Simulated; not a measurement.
## Tl4P2Au2S7 single point

The input, for the program (plane waves, PAW):

```yaml
crystal:
  lattice:
    - [6.550703, -0.16188, 0.166333]
    - [-0.167143, 6.733193, 0.12259]
    - [-0.388193, 0.184037, 9.361044]
  atoms:
    - { symbol: S, position: [0.895597, 0.431372, 0.238577] }
    - { symbol: S, position: [0.169567, 0.927516, 0.805026] }
    - { symbol: S, position: [0.139784, 0.515742, 0.771381] }
    - { symbol: S, position: [0.849657, 0.988483, 0.249735] }
    - { symbol: Tl, position: [0.44589, 0.239593, 0.184884] }
    - { symbol: Tl, position: [0.591022, 0.744674, 0.844061] }
    - { symbol: S, position: [0.287206, 0.261666, 0.500872] }
    - { symbol: S, position: [0.69092, 0.788575, 0.497049] }
    - { symbol: Au, position: [0.002981, 0.493531, 0.011599] }
    - { symbol: Au, position: [0.017521, 0.001302, 0.993714] }
    - { symbol: P, position: [0.291951, 0.253396, 0.71357] }
    - { symbol: P, position: [0.740712, 0.723817, 0.260914] }
    - { symbol: Tl, position: [0.764714, 0.255305, 0.564957] }
    - { symbol: Tl, position: [0.177003, 0.794177, 0.471934] }
    - { symbol: S, position: [0.553562, 0.223293, 0.831423] }
kpoints:
  mp_grid: { grid: [3, 3, 2], shift: [0.0, 0.5, 0.0] }
magnetization:
  spin_polarized: false
scf:
  occupations: { method: fermi_dirac }
  lower_state_search: "off"
  max_iter: 200
hamiltonian:
  pseudopotentials: { kind: paw }
  xc: r2scan
basis:
  ecutwfc: 500
  fft_grid_basis: typed
output:
  forces: true
  stress: true
  eigenvalues: true
  bader: true
  populations: true
  elf: true
  write_potential: true
  volumetric_format: npy
  dos:
    e_range: [-12, 8]
    de: 0.05
    projected: { site_lists: { Au: [Au], P: [P], S: [S], Tl: [Tl] } }
    method: { smearing: { sigma: 0.1, scheme: gaussian } }
checkpoint:
  read: saved_state
```

The run starts from an earlier solution of this cell. 

Output (shortened):

```
Pseudopotentials: kind: paw
Pseudopotential: S, paw, valence charge 6, recommended cutoff 500 eV (meta_gga), S.paw
Pseudopotential: Tl, paw, valence charge 13, recommended cutoff 500 eV (meta_gga), Tl.paw
Pseudopotential: Au, paw, valence charge 19, recommended cutoff 500 eV (meta_gga), Au.paw
Pseudopotential: P, paw, valence charge 5, recommended cutoff 500 eV (meta_gga), P.paw
Functional definition: r2SCAN
  exchange = r2scan_x(k0 = k0, k1 = k1, a1 = a1)
  correlation = r2scan_c
Crystal: 15 atoms, lattice volume = 412.925 Å³
Basis set: ecut = 500 eV, 10481 PW (Γ), exchange–correlation on 192×200×288 points (64 copies of the dense FFT grid, shifted against one another)
Bands: 86, of which v1, the nominal top of the filled ones, is band 71 counted from 1 (70 counted from 0)
Symmetry: 1 space group operations
Space group: P1 (ITA 1), of the structure as read, at distance tolerance 7.4e-5 Å
k-points: 10 of 18 (time reversal used)
Initial density: read from a saved state, or passed on in memory by an earlier SCF of this step, an earlier step, the calling program or the single point that the run made first
Functional: x = r2scan, c = r2scan; τ floored in thin density (d = 2e-4 eV/Å³)
Free energy (F): -80022.7941 eV
Harris-Foulkes:  -80022.7941 eV  (|F-HF|=2.44e-9)
Internal energy: -80022.7846 eV  (E = F + TS)
E sigma→0 (E₀):  -80022.7894 eV
Entropy (-TS):   -0.0095 eV (-0.633 meV/atom)
Fermi energy:    6.4184 eV
--- Per-component energies (eV) ---
  E_band       = -1203.1861
  E_kinetic    = 3425.7896
  E_local      = -12850.2725  (includes V_loc(G=0)·N_el)
  E_nonlocal   = 1686.8607
  E_hartree    = 5171.6013
  E_xc         = -2067.4093
  E_vxc        = -2031.5802  (∫ρ·V_xc dr)
  E_paw        = -65638.5002  (= ΣΔE_a)
  E_vpaw       = -1907.1181  (= ΣTr[D̂ρ^β])
  E_aug_tail   = 0.0015  (compensation charges beyond the density's cutoff)
  E_vtau       = 129.9461  (kinetic-family band-sum trace: ∫τ·v_τ [+ j·A + Jᵃ·Aᵃ] dr)
  E_ewald      = -9753.7122
  E_core_change = 2.8563  (= ΣΔE_core)
  E_smearing   = -0.0095  (= −TS)
--- Forces (eV/Å), atoms counted from 1 ---
  atom   1  S      0.3370     1.2488     0.3234
  atom   2  S      0.6978     1.2810    -2.6045
  atom   3  S     -0.0956    -1.1475     0.2552
  atom   4  S      3.4294     3.9856    -2.2679
  atom   5  Tl     0.0885     0.0679    -0.2779
  atom   6  Tl     0.1737    -0.1121    -0.0331
  atom   7  S      0.1402     0.0560     0.2031
  atom   8  S      0.0662    -1.2193    -0.5118
  atom   9  Au     0.6259    -0.3921    -0.8889
  atom  10  Au    -1.7440     0.1741     3.0708
  atom  11  P     -0.7339    -0.8604     1.6207
  atom  12  P     -3.7694    -3.7741     1.3772
  atom  13  Tl     0.4279     0.1359    -0.3796
  atom  14  Tl     0.0107    -0.1857     0.1152
  atom  15  S      0.3456     0.7420    -0.0019
--- Stress (GPa, compression-positive) ---
        0.9161       2.1218      -0.1592
        2.1218       0.9359      -0.5495
       -0.1592      -0.5495      -1.6604
  P = ⅓ Tr σ = 0.0639 GPa (0.639 kbar)
--- Löwdin populations: 15 sites ---
  site symbol       q [e]
     0      S      6.2870
     1      S      6.2720
     2      S      6.2701
     3      S      6.1826
     4     Tl     12.7368
     5     Tl     12.8123
     6      S      6.2403
     7      S      6.3683
     8     Au     18.6374
     9     Au     18.6501
    10      P      4.1832
    11      P      4.5976
    12     Tl     12.8305
    13     Tl     12.7885
    14      S      6.2700
  spilling = 0.0062 (of n_electrons = 142.0000)
--- Bader charges: 15 sites ---
  site symbol  charge [e]  shift [e]
     0      S     -0.5430     0.0039
     1      S     -0.4273     0.0015
     2      S     -0.5423     0.0052
     3      S     -1.0168     0.0033
     4     Tl      0.6892     0.0000
     5     Tl      0.6596     0.0000
     6      S     -0.8882     0.0026
     7      S     -0.8002     0.0011
     8     Au      0.0879     0.0041
     9     Au      0.0346     0.0019
    10      P      1.2611     0.0037
    11      P      0.9808     0.0056
    12     Tl      0.6432     0.0000
    13     Tl      0.6657     0.0000
    14      S     -0.8044     0.0029
```

Absolute energies hang on the potentials; compare differences alone.

Origin: a cell with a point defect, so it need not be a known compound. Caveats: atoms or cell far from equilibrium.

Timing: the run behind this (15 atoms in its input) took 3.7 min (wall time) on 2 threads (processor not recorded). The program was a development build.
